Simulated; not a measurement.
# Trial structures of ZnSe₂: starts and ends

Computed with DFT PBE, scalar-relativistic, plane waves, PAW. Settings: cutoff 420 eV, Γ-centred meshes spaced at most about 0.3 Å⁻¹, and about 0.25 Å⁻¹ or finer for metals (2π included), Gaussian smearing. No spin polarisation in the final relaxations.

Each guess was relaxed in cell and atoms at zero pressure, within the symmetry of its start. All energies are static (0 K, no zero-point motion). Coordination counts Se atoms around Zn (those within 1.25 times the shortest such distance or 1.15 times the sum of covalent radii).

```tsv
guess	made from	start group	V start (Å³/atom)	end group	V end (Å³/atom)	coordination at the end	gap on mesh (eV)	E over the lowest end (meV/atom)
1	VO2 type	P4_2/mnm	22.9	?	?	?	?	?
2	FeS2 type	Pnnm	19.2	Pnnm (marcasite)	22.1	Zn 6	0.14	0
3	Lu2C type	R-3m	24.5	R-3m (cadmium chloride)	20.8	Zn 6	0	261
4	random cell	P4/mmm	27.0	P4/mmm	21.9	Zn 8	0	360
5	SrO2 type	I4/mmm	20.2	I4/mmm	21.6	Zn 8	0	417
```

Guess 1 as it starts:

Space group P4_2/mnm (No. 136). a = 5.884 Å, b = 5.884 Å, c = 3.974 Å, α = 90.00°, β = 90.00°, γ = 90.00°
```json
{"atom": "Zn", "site": "2a", "symmetry": "m.mm", "x": "0.0000", "y": "0.0000", "z": "0.0000"}
{"atom": "Se", "site": "4f", "symmetry": "m.2m", "x": "0.2996", "y": "0.2996", "z": "0.0000"}
```

Problem. Predict the end of this guess and its energy over the lowest end.

Solution. It ends in the rutile type, space group P4_2/mnm (No. 136), with a = 6.044 Å, c = 3.857 Å, 23.5 Å³/atom and no gap; its coordination is Zn 6. It lies 0.39 eV/atom over the lowest end, above guess 4 and below guess 5. Counting Se atoms around Zn, this end and the lowest (guess 2) both have Zn 6. The lowest (guess 2) holds Se–Se pairs (shortest 2.40 Å); in this end the shortest Se–Se distance is 3.16 Å.

```
Zn Se
1.0
     6.04363    0.00000    0.00000
     0.00000    6.04363    0.00000
     0.00000    0.00000    3.85666
Zn Se
2 4
Direct
  0.00000 0.00000 0.00000
  0.50000 0.50000 0.50000
  0.31519 0.31519 0.00000
  0.68481 0.68481 0.00000
  0.81519 0.18481 0.50000
  0.18481 0.81519 0.50000
```

The zero of energy is the elements' standard structures at the same level; no fitted shifts are applied.

Problem. Is the lowest end bound against the elements?

Solution. Yes: its formation energy is −0.299 eV/atom. Whether it is stable depends on the other phases of the system, which aren't compared here.

Weakly bound directions are ill-defined at this level, which has no dispersion term (R-3m, I4/mmm), and this can change margins and order among such cells. Kohn–Sham gaps at this level usually fall short of measured ones. A magnetic state wasn't ruled out in cells without spin, among them R-3m, P4_2/mnm. The reference form of Se is held partly by dispersion forces, which this level lacks. Cells relaxed within their symmetry can be saddle points. A lower structure may well exist outside this small set. Some structure types and database cells were kept out of the candidates from the start, so a known form may be missing.

Timing: 5 of the runs behind this (PBE cell relaxation; inputs of 3 to 6 atoms) took 61 s to 5.7 min of wall time each (median 2.8 min), on one thread of Intel Xeon at 2.7 GHz. Launch command: `dft run input.yaml --threads 1 --pin off --max-ram 2560MiB --backend cpu --events-out ev --progress --plain --runs-dir out`. The hosts were shared with other jobs. The program was a development build.
